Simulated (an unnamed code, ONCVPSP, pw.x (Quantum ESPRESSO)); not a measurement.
Equation-of-state test of one ONCV potential (silicon)

- Element: Si (Z = 14)
- Generator: ONCVPSP 4.0.1.1 (patched build)
- Type: optimised norm-conserving Vanderbilt (ONCV)
- Functional: PBEsol
- Relativity: scalar-relativistic
- Frozen core: [Ne]
- Valence charge: 4
- Reference configuration: 3s2 (charge +2)
- Partial waves: 3s: rc 1.60 bohr, ncon 5, nbas 8, qcut 3.3 1/bohr, 2 projectors, debl 2.4 Ha; p scattering state at 0.25 Ha: rc 1.65 bohr, ncon 4, nbas 7, qcut 5.3 1/bohr, 2 projectors, debl 2.7 Ha; d scattering state at 0.4 Ha: rc 1.40 bohr, ncon 5, nbas 8, qcut 7.2 1/bohr, 2 projectors, debl 1.6 Ha
- Local potential: polynomial inside 1.15 bohr (lpopt 5, dvloc0 2 Ha)
- Core correction: none

In the p channel the program set the typed energies aside and used 0.050, 2.750 Ha.

Atomic tests: cutoffs needed: 14 Ha and 34 Ha (the cutoffs (Ha) at which the residual kinetic energy of the hardest occupied pseudo-wave falls to 1 and 0.1 mHa per electron); ghost test: no bound ghost flagged; GHOST(+) flagged for s at 113.6 eV; largest excitation error: +80 meV (all-electron minus pseudo) for 3s1 3p3, out of 4 test configurations.

Crystal test: diamond Si in pw.x 7.5, no spin, 9³ k-points, Fermi–Dirac smearing 0.01 Ry, cutoffs 80/320 Ry. The reference is all-electron LAPW (unnamed code) with the same functional, mesh and smearing; V0 and B0 come from Birch–Murnaghan fits to the pressures at five volumes. Errors are pseudo minus all-electron; Δ is the rms difference of the E(V) curves that follow from these fits, minima aligned, over ±6 % about the mean V0. Mesh and smearing are coarse, so the numbers serve the comparison and aren't converged zero-temperature values; the lattice is a test structure that the element need not adopt.

All-electron: a0 = 5.432 Å (V0 = 20.04 Å³/atom), B0 = 93.4 GPa.

Q: How far does the potential miss the all-electron equation of state?

A: mean pressure error (GPa): -1.11; a0 (Å): 5.411; a0 error (%): -0.40; B0 error (%): +0.9; Δ (meV/atom): 4.9.

```
V (Å³/atom)  P all-electron (GPa)  P pseudo (GPa)
     19.005                  5.52            4.21
     19.505                  2.66            1.46
     20.005                  0.14           -0.95
     20.505                 -2.06           -3.07
     21.005                 -4.00           -4.92
```

Q: At the middle volume, how do free energy and pressure move when the wave cutoff is lowered (ecutrho kept at four times it)?

A:

```csv
cutoff (Ry),shift of F (meV/atom),shift of P (GPa)
36,+11.4,-0.20
48,+6.0,-0.02
64,+2.3,-0.06
```

Input at the middle volume:

```
&control
  calculation='scf', prefix='x', pseudo_dir='./', outdir='./tmp', tstress=.true., disk_io='none'
/
&system
  ibrav=0, nat=2, ntyp=1, ecutwfc=80, ecutrho=320, nbnd=11,
  occupations='smearing', smearing='fd', degauss=0.01
/
&electrons
  conv_thr=1e-09, mixing_beta=0.4, electron_maxstep=70
/
ATOMIC_SPECIES
Si 1.0 Si.UPF
CELL_PARAMETERS angstrom
  0.00000000 2.71464380 2.71464380
  2.71464380 0.00000000 2.71464380
  2.71464380 2.71464380 0.00000000
ATOMIC_POSITIONS crystal
Si 0.0000 0.0000 0.0000
Si 0.2500 0.2500 0.2500
K_POINTS automatic
9 9 9 0 0 0
```

```bash
pw.x < Si.scf.in > Si.scf.out
```

Lines of the output:

```
Message from routine setup:
     using ibrav=0 with symmetry is DISCOURAGED, use correct ibrav instead
     lattice parameter (alat)  =       7.2548  a.u.
     unit-cell volume          =     270.0009 (a.u.)^3
     number of electrons       =         8.00
     number of Kohn-Sham states=           11
     kinetic-energy cutoff     =      80.0000  Ry
     charge density cutoff     =     320.0000  Ry
     scf convergence threshold =      1.0E-09
     Exchange-correlation= PBESOL
     number of k points=    35  Fermi-Dirac smearing, width (Ry)=  0.0100
     iteration #  1     ecut=    80.00 Ry     beta= 0.40
     total energy              =     -15.83177990 Ry
     estimated scf accuracy    <       0.34281287 Ry
     iteration #  2     ecut=    80.00 Ry     beta= 0.40
     total energy              =     -15.80178475 Ry
     estimated scf accuracy    <       0.09336310 Ry
     iteration #  3     ecut=    80.00 Ry     beta= 0.40
     total energy              =     -15.81049972 Ry
     estimated scf accuracy    <       0.00212102 Ry
     iteration #  4     ecut=    80.00 Ry     beta= 0.40
     total energy              =     -15.81047881 Ry
     estimated scf accuracy    <       0.00157949 Ry
     iteration #  5     ecut=    80.00 Ry     beta= 0.40
     total energy              =     -15.81064408 Ry
     estimated scf accuracy    <       0.00000071 Ry
     iteration #  6     ecut=    80.00 Ry     beta= 0.40
     c_bands:  1 eigenvalues not converged
     c_bands:  1 eigenvalues not converged
     c_bands:  1 eigenvalues not converged
     total energy              =     -15.81065015 Ry
     estimated scf accuracy    <       0.00000116 Ry
     iteration #  7     ecut=    80.00 Ry     beta= 0.40
     total energy              =     -15.81065026 Ry
     estimated scf accuracy    <          1.7E-09 Ry
     iteration #  8     ecut=    80.00 Ry     beta= 0.40
     total energy              =     -15.81065027 Ry
     estimated scf accuracy    <          4.0E-09 Ry
     iteration #  9     ecut=    80.00 Ry     beta= 0.40
     the Fermi energy is     6.3553 ev
!    total energy              =     -15.81065027 Ry
     estimated scf accuracy    <          1.4E-11 Ry
     smearing contrib. (-TS)   =      -0.00032304 Ry
     The total energy is F=E-TS. E is the sum of the following terms:
     one-electron contribution =       4.68617785 Ry
     hartree contribution      =       1.08312771 Ry
     xc contribution           =      -4.77848480 Ry
     ewald contribution        =     -16.80114799 Ry
     convergence has been achieved in   9 iterations
          total   stress  (Ry/bohr**3)                   (kbar)     P=       -9.54
     Message from routine punch:
     Nothing written, as per user request (disk_io='none')
```

The run at the middle volume (35 k-points, 9 iterations) took about 49 s on one core of a shared host (Neoverse-N1, 64 threads, 124 GiB, load 57).
